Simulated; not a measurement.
**(110) slab of zincblende GaN, 8.0 Å thick as cut, bare faces**

PAW, plane waves, no spin–orbit coupling unless named; atoms relaxed with PBEsol, the curve by HSE06. The curve holds the local part of the PAW potentials, so its shape inside matter depends on the files.

```xyz
12
Lattice="2.2491 -2.2491 0.0000 0.0000 0.0000 4.4981 -14.8150 -14.8150 0.0000" Properties=species:S:1:pos:R:3 pbc="T T T"
Ga   -6.8727  -11.3641    0.0141
Ga   -2.4913   -6.9823    4.2985
Ga   -4.6041   -9.0951    0.0258
Ga   -6.8230   -9.0651    2.2749
Ga   -8.9357  -11.1782    2.0500
Ga   -4.5545   -6.7964    2.2631
N    -5.7190  -10.2102    1.1481
N    -7.9862  -12.4778    1.1486
N    -3.4565   -7.9475    1.1607
N    -5.7077   -7.9497    3.3972
N    -7.9702  -10.2126    3.4098
N    -3.4408   -5.6827    3.3974
```

Planar mean of the electrostatic potential energy along the normal, from the vacuum level:

```tsv
z (Å)	v (eV)
0.00	0.00
0.29	0.00
0.73	0.00
1.02	0.00
1.31	0.00
1.75	0.00
2.04	0.00
2.33	0.00
2.76	0.00
3.06	0.00
3.35	0.00
3.78	-0.01
4.07	-0.02
4.36	-0.04
4.80	-0.15
5.09	-0.36
5.53	-1.39
5.82	-3.65
6.11	-8.37
6.55	-12.18
6.84	-10.76
7.13	-9.04
7.57	-10.46
7.86	-12.71
8.15	-13.01
8.58	-8.66
8.88	-6.85
9.17	-8.94
9.60	-12.88
9.89	-12.00
10.18	-9.07
10.62	-8.13
10.91	-10.92
11.20	-12.92
11.64	-10.30
11.93	-7.27
12.22	-7.52
12.66	-12.26
12.95	-13.20
13.24	-11.38
13.68	-9.03
13.97	-9.89
14.26	-11.90
14.70	-10.07
14.99	-5.41
15.28	-1.98
15.71	-0.52
16.00	-0.21
16.44	-0.06
16.73	-0.02
17.02	-0.01
17.46	0.00
17.75	0.00
18.04	0.00
18.48	0.00
18.77	0.00
19.06	0.00
19.50	0.00
19.79	0.00
20.08	0.00
20.52	0.00
20.81	0.00
```

(1) How far below the vacuum level do the top filled and the lowest empty level lie, by each functional?

Answers

(1) PBEsol: 5.89 and 4.26 eV (gap 1.64 eV, a 6×4×1 mesh); HSE06: 6.55 and 3.69 eV (gap 2.86 eV, a 4×3×1 mesh). Either level can be a surface state and not a band edge of the crystal.

The relaxed faces show the buckling typical of nonpolar zincblende surfaces: nitrogen stands outside gallium in both outermost layers, while the inner layers stay nearly flat. Gallium moves towards planar, sp²-like bonding and its dangling orbital empties, while nitrogen keeps a filled lone pair. This charge transfer satisfies electron counting without a change of stoichiometry, and fits the open gap found with both functionals.

The potential reaches the same plateau on both sides, so the slab has no appreciable net dipole and its levels refer to one common vacuum level. Each face still has its own dipole, and the outward nitrogen probably deepens the levels.

From PBEsol to HSE06 the gap widens from 1.64 to 2.86 eV, with the filled level moving down and the empty one up by similar amounts, probably because screened exact exchange separates filled from empty states. The ionization energy and electron affinity are therefore both sensitive to the functional. Confinement in so thin a slab can also shift both levels, so neither value is established for a thick crystal.

Cost: 4 timed runs behind this (inputs of 2 to 12 atoms) needed 0.5 s to 2 min of wall time each, on 7 to 8 threads of Arm Neoverse V2, plus one NVIDIA GB300 GPU for 2 of the runs. For example: PBEsol single point (2 atoms), 0.5 s on 7 threads; HSE06 single point (2 runs, 2 to 12 atoms), 8.9 s to 2 min each on 7 to 8 threads, plus one NVIDIA GB300 GPU for one of the runs. This isn't a like-for-like benchmark. The hosts were shared with other jobs. The program was a development build.
